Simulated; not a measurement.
RbAuF4: from a trial structure to a relaxed crystal

Method: DFT r2SCAN, scalar-relativistic, plane waves, PAW.

The start puts RbAuF4 on the sites of a reported MgInCu4 cell (F-43m, No. 216), with Au in place of Mg, Rb in place of In, F in place of Cu, at a guessed volume.

The final relaxation ran on this input, with the default PAW datasets:

```yaml
crystal:
  lattice:
    - [0.0, 3.5082849282, 3.5082849282]
    - [3.5082849282, 0.0, 3.5082849282]
    - [3.5082849282, 3.5082849282, 0.0]
  atoms:
    - { symbol: Rb, position: [0.25, 0.25, 0.25] }
    - { symbol: Au, position: [0.0, 0.0, 0.0] }
    - { symbol: F, position: [0.1242277392, 0.6252574203, 0.6252574203], spin: 0.57 }
    - { symbol: F, position: [0.6252574203, 0.6252574203, 0.6252574203], spin: 0.57 }
    - { symbol: F, position: [0.6252574203, 0.1242277392, 0.6252574203], spin: 0.57 }
    - { symbol: F, position: [0.6252574203, 0.6252574203, 0.1242277392], spin: 0.57 }
basis:
  ecutwfc: 500
kpoints:
  mp_grid: { grid: [10, 10, 10] }
hamiltonian:
  xc: r2scan
scf:
  occupations: { method: gaussian, width: 0.1 }
output:
  forces: true
  stress: true
  eigenvalues: true
  populations: true
magnetization:
  spin_polarized: true
relax:
  adjacent_minimum: "off"
  f_tol: 0.01
  max_steps: 80
  cell: { stress_tol: 0.05 }
```

Launched as:

```bash
dft run input.yaml --threads 1 --pin off --max-ram 2560MiB --backend cpu --events-out ev --progress --plain --runs-dir out
```

It took 2.8 min on 1 thread of Intel(R) Xeon(R) Platinum 8259CL CPU @ 2.50GHz (Skylake/Cascade Lake), on a shared host, peak memory 0.84 GiB.

The program printed at the end:

```
SCF converged after 7 iterations
Stability not checked: this state was not tested for a lower state beside it, because the mixer in use, unlike msr1, does not test its closes by its own steps (another_mixer; see scf.mixing.algorithm and scf.lower_state_search)
Magnetization: 2.0000 μB (29.0000 up, 27.0000 down)
Absolute magnetization: 2.2188 μB (∫|ρ↑−ρ↓|, with the PAW one-centre terms)
Spin contamination: 0.0153 ħ² per cell (⟨S²⟩ above its minimum at these occupations)
Per-site moments (μB) at R_I (Å): [(-0.008977, 1.198956), (-0.007170, 1.198345), (0.521060, 1.019344), (0.521060, 1.019344), (0.521060, 1.019344), (0.521060, 1.019344)]
Free energy (F): -19673.183763 eV
Harris-Foulkes:  -19673.183763 eV  (|F-HF|=1.09e-11)
Internal energy: -19673.178545 eV  (E = F + TS)
E sigma→0 (E₀):  -19673.181154 eV
Entropy (-TS):   -0.005218 eV (-0.870 meV/atom)
Fermi energy:    5.491850 eV
--- Per-component energies (eV) ---
  E_band       = -586.915091
  E_kinetic    = 1620.114360
  E_local      = -4843.084331  (includes V_loc(G=0)·N_el)
  E_nonlocal   = 548.163810
  E_hartree    = 1813.677777
  E_xc         = -652.275994
  E_vxc        = -911.009908  (∫ρ·V_xc dr)
  E_paw        = -13178.401716  (= ΣΔE_a)
  E_vpaw       = -690.787685  (= ΣTr[D̂ρ^β])
  E_aug_tail   = 0.003151  (compensation charges beyond the density's cutoff)
  E_vtau       = 62.330176  (kinetic-family band-sum trace: ∫τ·v_τ [+ j·A + Jᵃ·Aᵃ] dr)
  E_ewald      = -4980.926786
  E_core_change = -0.448817  (= ΣΔE_core)
  E_smearing   = -0.005218  (= −TS)
  E_closure    = 0.000000  (closes the sum)
  Σ components = -19673.183763   (vs F -19673.183763, Δ=0.00e0)
--- Forces (eV/Å), atoms counted from 1 ---
  atom   1  Rb     0.00000000     0.00000000     0.00000000
  atom   2  Au     0.00000000     0.00000000     0.00000000
  atom   3  F     -0.00027981     0.00027981     0.00027981
  atom   4  F     -0.00027981    -0.00027981    -0.00027981
  atom   5  F      0.00027981    -0.00027981     0.00027981
  atom   6  F      0.00027981     0.00027981    -0.00027981
  max |Σ_I F_I| component: 3.31e-17 eV/Å
--- Stress (GPa, compression-positive) ---
        0.047657       0.000000       0.000000
        0.000000       0.047657       0.000000
        0.000000       0.000000       0.047657
  P = ⅓ Tr σ = 0.0477 GPa (0.477 kbar)
  k-point 0 ↑: bands = ["-99.1317", "-50.1314", "-50.1314", "-50.1314", "-19.4960", "-17.9535", "-17.1137", "-17.1137", "-17.1137", "-3.1757", "-3.1757", "-3.1757", "-0.2524", "1.4219", "1.4219", "1.4219", "1.6204", "1.6204", "3.4638", "3.4638", "3.4638", "3.7264", "3.7264", "3.7264", "4.3899", "4.3899", "4.3899", "4.6934", "4.6934", "6.4361", "13.9915", "13.9915", "13.9915", "17.8254", "17.8254", "20.1997"]
  k-point 1 ↑: bands = ["-99.1317", "-50.1314", "-50.1314", "-50.1314", "-19.4870", "-17.9480", "-17.1337", "-17.1142", "-17.1142", "-3.1786", "-3.1786", "-3.1628", "-0.2023", "1.3844", "1.4328", "1.4328", "1.6782", "1.6782", "3.3474", "3.4472", "3.4472", "3.6548", "3.6548", "3.7271", "4.3850", "4.4067", "4.4067", "4.6868", "4.6868", "6.6090", "13.8304", "14.0394", "14.0394", "17.7388", "17.7388", "20.1157"]
  k-point 2 ↑: bands = ["-99.1317", "-50.1314", "-50.1314", "-50.1314", "-19.4630", "-17.9315", "-17.1881", "-17.1153", "-17.1153", "-3.1860", "-3.1860", "-3.1347", "-0.0638", "1.3303", "1.4747", "1.4747", "1.8283", "1.8283", "3.0549", "3.3759", "3.3759", "3.5008", "3.5008", "3.7290", "4.3458", "4.4384", "4.4384", "4.6647", "4.6647", "7.0090", "13.5435", "14.1622", "14.1622", "17.5486", "17.5486", "19.7750"]
  k-point 46 ↓: bands = ["-99.1278", "-50.1245", "-50.1245", "-50.1244", "-19.3808", "-16.3874", "-16.3774", "-15.8341", "-15.8195", "-3.2822", "-3.1463", "-3.0518", "2.1921", "2.3626", "2.5611", "2.8399", "2.9316", "2.9697", "3.4050", "3.6115", "3.8077", "3.9150", "4.3691", "4.4367", "4.5006", "4.5922", "4.7313", "5.6055", "5.6301", "8.0449", "13.7842", "14.6460", "15.2791", "17.3707", "17.5361", "17.6288"]
--- Relaxed structure (2 steps of the walk, 2 accepted, 1 SCFs on fresh bases) ---
  F+E_penalty+E_count = -19673.18376283 eV   max|allowed force component| = 2.798e-4 eV/Å   (the final SCF, on the basis selected at the relaxed cell)
  cell:  # Å, volume = 86.0846 Å³
    - [0.000000, 3.504546, 3.504546]
    - [3.504546, 0.000000, 3.504546]
    - [3.504546, 3.504546, 0.000000]
  atoms:
    - { symbol: Rb, position: [0.25, 0.25, 0.25] }
    - { symbol: Au, position: [0.000000, 0.000000, 0.000000] }
    - { symbol: F, position: [0.123948, 0.625351, 0.625351] }
    - { symbol: F, position: [0.625351, 0.625351, 0.625351] }
    - { symbol: F, position: [0.625351, 0.123948, 0.625351] }
    - { symbol: F, position: [0.625351, 0.625351, 0.123948] }
--- Löwdin populations: 6 sites ---
  site symbol q [e]    m [muB]
     0     Rb      8.1594    -0.0170
     1     Au     18.2631    -0.0177
     2      F      7.3630     0.5152
     3      F      7.3630     0.5152
     4      F      7.3630     0.5152
     5      F      7.3630     0.5152
  spilling = 0.002240 (of n_electrons = 56.000000)
```

Absolute energies hang on the potentials; compare differences alone.

The result has space group F-43m (No. 216). Around Rb lie 12 F at 2.91 Å and 4 Au at 3.04 Å; Au is coordinated by 12 F at 2.91 Å and 4 Rb at 3.04 Å; F has 6 F at 2.47–2.49 Å, 3 Au at 2.91 Å and 3 Rb at 2.91 Å.

Against the elements it lies at -0.71 eV/atom. The zero of energy is the elements' standard structures at the same level (F₂ as a molecule); no fitted shifts are applied.

For metals, differences of a few meV/atom aren't resolved. Spin–orbit coupling is left out. The magnetic state reached may not be the lowest.

Symmetry constrained the relaxation, so the result can be a saddle point.